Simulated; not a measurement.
Method: DFT PBE, scalar-relativistic, plane waves, PAW. All cells share a 420 eV cutoff and Γ-centred k meshes spaced at most about 0.3 Å⁻¹ (about 0.25 or finer for metals, 2π included). Spin is collinear.

All energies are static (0 K, no zero-point motion).

Two forms of SrAlPtC6N6 were relaxed alike.

1. (parallel moments up to 1.0 μB) Space group F-43m (No. 216), cubic, a = 10.703 Å. Sr is surrounded by 12 C at 3.81 Å and 12 N at 3.85 Å (long against the sum of covalent radii); around Al lie 6 N at 1.97 Å; around C lie 1 N at 1.17 Å, 1 Pt at 2.21 Å, 4 C at 3.13 Å, 1 Al at 3.14 Å, 4 N at 3.71 Å and 2 Sr at 3.81 Å; Pt is surrounded by 6 C at 2.21 Å; N is surrounded by 1 C at 1.17 Å, 1 Al at 1.97 Å, 4 N at 2.78 Å, 1 Pt at 3.38 Å, 4 C at 3.71 Å and 2 Sr at 3.85 Å.

2. (parallel moments up to 1.1 μB) Space group F-43m (No. 216), cubic, a = 10.986 Å. Sr is surrounded by 12 N at 3.92 Å and 12 C at 3.94 Å (long against the sum of covalent radii); Al is surrounded by 6 C at 2.08 Å; around C lie 1 N at 1.17 Å, 1 Al at 2.08 Å, 4 C at 2.94 Å, 1 Pt at 3.41 Å, 4 N at 3.86 Å, 2 Sr at 3.94 Å and 4 N at 4.09 Å; Pt is surrounded by 6 N at 2.25 Å; N is surrounded by 1 C at 1.17 Å, 1 Pt at 2.25 Å, 4 N at 3.18 Å, 1 Al at 3.25 Å, 4 C at 3.86 Å, 2 Sr at 3.92 Å and 4 C at 4.09 Å.

Problem. Which arrangement of the elements on these sites is preferred, and by what margin?

Solution. Cell 1 is lower, by 165 meV/atom. The two share one framework of sites and differ in which element sits where. Cell 1 has space group F-43m (No. 216), 20.4 Å³/atom and no gap on its mesh; cell 2 has space group F-43m (No. 216), 22.1 Å³/atom and no gap. The shortest distance is 1.17 Å (C–N) in cell 1 and 1.17 Å (C–N) in cell 2. The denser one is the lower, and pressure would at first widen the difference. Even the lower one lies +0.30 eV/atom against the reference forms of the elements (uncorrected), so neither is stable at this level. Both come from invented guesses.

These runs have no spin–orbit coupling, which can matter for Pt. The magnetic state reached may not be the lowest. Cells relaxed within their symmetry can be saddle points.
